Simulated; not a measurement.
# GeI2: the cost of one run

Method: plane waves, PAW.

The COD entry's cell or inner coordinates are ideal or old and differ from later refinements, so a difference from it is no clean test against experiment.

**1. Starting point**

Symmetry: P-3m1, No. 164, trigonal system. Conventional cell: a = 4.224 Å, b = 4.224 Å, c = 6.883 Å, α = 90.00°, β = 90.00°, γ = 120.00°. Around Ge (site symmetry -3m) lie 6 I at 3.00 Å. I (site symmetry 3m) has 3 Ge at 3.00 Å as nearest neighbours.

As a file:

```cif
data_structure
_symmetry_space_group_name_H-M 'P 1'
_symmetry_Int_Tables_number 1
_cell_length_a 4.2244
_cell_length_b 4.2244
_cell_length_c 6.8833
_cell_angle_alpha 90.000
_cell_angle_beta 90.000
_cell_angle_gamma 120.000
_cell_volume 106.38
loop_
_atom_site_label
_atom_site_type_symbol
_atom_site_fract_x
_atom_site_fract_y
_atom_site_fract_z
_atom_site_occupancy
Ge1 Ge 0.00000 0.00000 0.00000 1
I1 I 0.33333 0.66667 0.25372 1
I2 I 0.66667 0.33333 0.74628 1
```

Cell and atoms come from an earlier r2SCAN+rVV10 relaxation. No run includes spin-orbit coupling, which matters for I.

**2. PBE, anion s p, 6×6×4**

The input, input.yaml:

```yaml
crystal:
  lattice:
    - [4.2244272762, 0.0, 0.0]
    - [-2.1122136381, 3.6584613377, 0.0]
    - [0.0, 0.0, 6.8833111203]
  atoms:
    - { symbol: Ge, position: [0.0, 0.0, 0.0] }
    - { symbol: I, position: [0.3333333333, 0.6666666667, 0.2537184242] }
    - { symbol: I, position: [0.6666666667, 0.3333333333, 0.7462815758] }
kpoints:
  mp_grid: { grid: [6, 6, 4] }
  band_path:
    path:
      - [[0.0, 0.0, 0.0], [0.5, -1.30781126764e-17, 4.782073815806e-34], [0.3333333333333, 0.3333333333333, 1.015478046937e-33], [0.0, 0.0, 0.0], [1.186401816232e-51, 1.620841807995e-51, 0.5], [0.5, -1.30781126764e-17, 0.5], [0.3333333333333, 0.3333333333333, 0.5], [1.186401816232e-51, 1.620841807995e-51, 0.5]]
      - [[0.5, -1.30781126764e-17, 0.5], [0.5, -1.30781126764e-17, 4.782073815806e-34]]
      - [[0.3333333333333, 0.3333333333333, 0.5], [0.3333333333333, 0.3333333333333, 1.015478046937e-33]]
    npoints: 10
hamiltonian:
  xc: pbe
scf:
  occupations: { method: fixed }
  n_extra_bands: 6
output:
  forces: false
  stress: false
  eigenvalues: true
  wannier:
    kmesh: [6, 6, 4]
    projections: [{ species: I, l: s, shell: 5 }, { species: I, l: p, shell: 5 }]
    minimise: true
    write_hr: true
    conv_tol: 1.0e-08
    max_iter: 3000
```

On the command line:

```
> dft run input.yaml --threads 4 --pin off --max-ram 3686MiB --backend cpu --events-out ev --progress --plain --runs-dir out
```

Q: Estimate wall time and peak memory on 4 threads of Arm Neoverse V1, shared host.

About 5.1 s, with a peak of 0.44 GiB.
